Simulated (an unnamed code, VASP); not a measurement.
## PtSe2 in VASP and in the unnamed code

INCAR

```
ALGO = Fast ; DIPOL = 0.5 0.5 0.500
EDIFF = 1E-7 ; ENCUT = 520
GGA = PE ; IDIPOL = 3
ISIF = 2 ; ISMEAR = 0
IVDW = 12 ; LASPH = True
LCHARG = False ; LDIPOL = True
LREAL = False ; LWAVE = False
NBANDS = 18 ; NELM = 60
PREC = Accurate ; SIGMA = 0.02
```

File KPOINTS:

```
k-points
0
Gamma
  9 9 1
```

File POSCAR:

```
PtSe2
1.0
    3.5830000000      0.0000000000      0.0000000000
   -1.7915000000      3.1029690218      0.0000000000
    0.0000000000      0.0000000000     32.0000000000
Pt Se
1 2
Direct
    0.0000000000      0.0000000000      0.5000000000
    0.3333333333      0.6666666667      0.5405156250
    0.6666666667      0.3333333333      0.4594843750
```

Input for the unnamed code:

```yaml
crystal:
  lattice:
    - [3.583, 0.0, 0.0]
    - [-1.7915, 3.1029690218, 0.0]
    - [0.0, 0.0, 32.0]
  atoms:
    - { symbol: Pt, position: [0.0, 0.0, 0.5] }
    - { symbol: Se, position: [0.3333333333, 0.6666666667, 0.540515625] }
    - { symbol: Se, position: [0.6666666667, 0.3333333333, 0.459484375] }
  periodic: [true, true, false]
basis:
  ecutwfc: 420
kpoints:
  mp_grid: { grid: [9, 9, 1] }
hamiltonian:
  xc: pbe
  dispersion: d3bj
scf:
  occupations: { method: gaussian, width: 0.02 }
output:
  forces: true
  stress: true
  eigenvalues: true
```

Alike in both runs: task single point; functional PBE; dispersion D3(BJ); k mesh 9 × 9 × 1; occupations gaussian, width 0.02 eV; no spin polarisation.

|  | VASP | unnamed code |
| --- | --- | --- |
| version | VASP 6.6.1 | unnamed code |
| potentials or method | VASP PAW PBE potentials, release 64 (Pt, Se) | scalar-relativistic, plane waves, PAW |
| plane-wave cutoff (eV) | 520 | 420 |
| valence electrons in the cell | 22 | 50 |

VASP gave:

| Property | Result |
| --- | --- |
| gap on the k mesh at the Fermi level (eV) | 1.43 |
| least direct gap on the mesh (eV) | 1.68 |
| rms of the force components (eV/Å) | 0.651 |

Q: Which values does the unnamed code return?

A: gap on the k mesh at the Fermi level (eV): 1.44; least direct gap on the mesh (eV): 1.69; rms of the force components (eV/Å): 0.648.

Atom by atom the forces differ by 0.003 eV/Å (rms over components). The two sets of potentials don't hold the same shells in valence.

Caveats: spin-orbit coupling is left out, which moves the levels of the heavy elements. As with any semilocal functional, this PBE gap is likely too small.

Time and hardware:

- unnamed code: 9.1 s of wall time on 1 thread of an Arm Neoverse V1, started by `dft run input.yaml --threads 1 --pin off --max-ram 3072MiB --backend cpu --events-out ev --progress --plain --runs-dir out`.

Each run was timed once on a host shared with other jobs, which can slow it. A run may also have computed things that aren't shown. The unnamed code was a development build. These times show the scale of the cost.
